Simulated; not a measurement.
# Energy ranking of Hf2WS2 structures

Computed with DFT PBE, scalar-relativistic, plane waves, PAW. All cells share a 420 eV cutoff and Γ-centred k meshes spaced at most about 0.3 Å⁻¹ (about 0.25 or finer for metals, 2π included). No spin polarisation.

Formation energies are uncorrected and refer to the elements' standard structures at the same level.

These are static total energies at zero pressure. The comparison covers the computed candidates alone. Weakly bound directions are ill-defined at this level, which has no dispersion term (P-3m1), and this can change margins and order among such cells. Spin–orbit coupling, which can matter for Hf and W, is left out. The reference form of S is held partly by dispersion forces, which this level lacks.

Invented guesses were relaxed alike, and ends that match in structure were merged. ΔE counts from the first row. Coordination counts S atoms around Hf and W (those within 1.25 times the shortest such distance or 1.15 times the sum of covalent radii; the shortest distance is added where it is long for a bond). The ends were matched against large subsets of the Crystallography Open Database and the Materials Project, so a missing match doesn't prove that a structure is unreported.

| # | reached from | type and space group | atoms | Å³/atom | coordination | ΔE (meV/atom) | gap on mesh (eV) | in databases |
| --- | --- | --- | --- | --- | --- | --- | --- | --- |
| 1 | K2NiO2 type (I4/mmm) | I4/mmm (No. 139) | 5 | 19.0 | Hf 4, W 2 | 0 | 0.00 | no match |
| 2 | random cell | P-3m1 (No. 164) | 5 | 23.1 | Hf 3, W 6 from 4.5 Å | 824 | 0.00 | no match |
| 3 | random cell | P-4m2 (No. 115) | 5 | 19.8 | Hf 4, W 4 | 880 | 0.00 | no match |
| 4 | random cell | P4/mmm (No. 123) | 5 | 23.6 | Hf 8 from 3.4 Å, W 2 | 1467 | 0.00 | no match |

The lowest: Space group I4/mmm (No. 139), tetragonal, a = 3.426 Å, c = 16.180 Å. Hf has 4 S at 2.61 Å, 4 W at 2.92 Å and 5 Hf at 3.26–3.43 Å; W has 2 S at 2.62 Å, 8 Hf at 2.92 Å and 4 W at 3.43 Å; S is surrounded by 4 Hf at 2.61 Å and 1 W at 2.62 Å. Its energy over the elements is −0.96 eV/atom. A negative formation energy is needed for stability but isn't enough: competing phases decide. An observed structure of this formula, if there is one, may be missing.

```cif
data_structure
_symmetry_space_group_name_H-M 'I4/mmm'
_symmetry_Int_Tables_number 139
_cell_length_a 3.4262
_cell_length_b 3.4262
_cell_length_c 16.1804
_cell_angle_alpha 90.000
_cell_angle_beta 90.000
_cell_angle_gamma 90.000
_cell_volume 189.94
loop_
_atom_site_label
_atom_site_type_symbol
_atom_site_symmetry_multiplicity
_atom_site_Wyckoff_symbol
_atom_site_fract_x
_atom_site_fract_y
_atom_site_fract_z
_atom_site_occupancy
Hf1 Hf 4 e 0.50000 0.50000 0.10089 1
W1 W 2 a 0.00000 0.00000 0.00000 1
S1 S 4 e 0.00000 0.00000 0.16167 1
```

The second: Space group P-3m1 (No. 164), trigonal, a = 3.384 Å, c = 11.621 Å. Hf has 3 S at 2.46 Å and 1 W at 2.55 Å; W has 2 Hf at 2.55 Å; around S lie 3 Hf at 2.46 Å. Counting S atoms around Hf and W, the first has Hf 4, W 2 and the second has Hf 3, W 6 from 4.5 Å. Cells relaxed within their symmetry can be saddle points. Some candidate types were left out of the draw beforehand, so a known form may be missing.
